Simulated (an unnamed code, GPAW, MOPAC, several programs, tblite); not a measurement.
What each method gives for BaClBr (Janus 1T monolayer)

BaClBr as a Janus 1T monolayer, relaxed with r2SCAN in the unnamed code, was computed with several methods. In-plane lattice: a = 4.862 Å, b = 4.862 Å, γ = 120.0°; thickness between the outer nuclei 2.90 Å. Around Ba lie 3 Cl at 3.10 Å and 3 Br at 3.23 Å; around Cl lie 3 Ba at 3.10 Å; around Br lie 3 Ba at 3.23 Å. No spin polarisation and no zero-point or thermal motion; the cell was built from a prototype and may be hypothetical.

```
Ba Cl Br
1.0
     4.86225    0.00000    0.00000
    -2.43112    4.21083    0.00000
     0.00000    0.00000   31.36846
Ba Cl Br
1 1 1
Direct
  0.00000 0.00000 0.28980
  0.33333 0.66667 0.33176
  0.66667 0.33333 0.23918
```
The sheet repeats along a and b alone.

Gaps and times are for a single point on this cell. Times are rough, from shared hosts (Arm Neoverse V2), and each method has its own mesh and cell size. PM6 (MOPAC): levels, charges or heat of formation failed a check of plausibility, so no values are given. PM6 (MOPAC), PM7 (MOPAC), GFN1-xTB (tblite), GFN2-xTB (tblite) treat a cluster of cells at its zone centre, which samples few k points: where these miss a band edge, the gap comes out too large for that reason alone. Gaps from k meshes are read at a limited set of points (mesh, symmetry points, PBE's band edges), so each method's own least gap may be somewhat smaller. xTB and the PM methods were fitted mostly to molecules, and can miss a solid's gap by electronvolts. Minimal bases can be far off for gaps. d marks a direct gap, i an indirect one (no mark: not told apart), a dash a value that wasn't computed or didn't pass its checks.

```csv
method,kind,gap (eV),atoms computed,processor time
PM7 (MOPAC),semi-empirical,8.00,12,–
PM6 (MOPAC),semi-empirical,–,12,–
GFN1-xTB (tblite),tight binding,2.61,12,–
GFN2-xTB (tblite),tight binding,3.94,12,–
light PBE (260 eV and a coarse mesh),light plane-wave,5.26 i,3,4.1 s
PBE/single zeta (GPAW),small basis,5.18 i,3,–
PBE,semilocal,5.25 i,3,12 s
r2SCAN,semilocal,6.00 i,3,34 s
```

Against r2SCAN (6.00 eV) and with closed or daggered gaps left aside, the nearest gap at the points sampled is that of light PBE (260 eV and a coarse mesh) (-0.74 eV) and the farthest that of GFN1-xTB (tblite) (-3.39 eV). r2SCAN is only a yardstick of convenience: semilocal gaps usually lie below measured ones, which GLLB-SC and hybrids aim to mend.

Runs without a result: GLLB-SC (GPAW) (single point).

The runs are scalar-relativistic, without spin-orbit coupling.
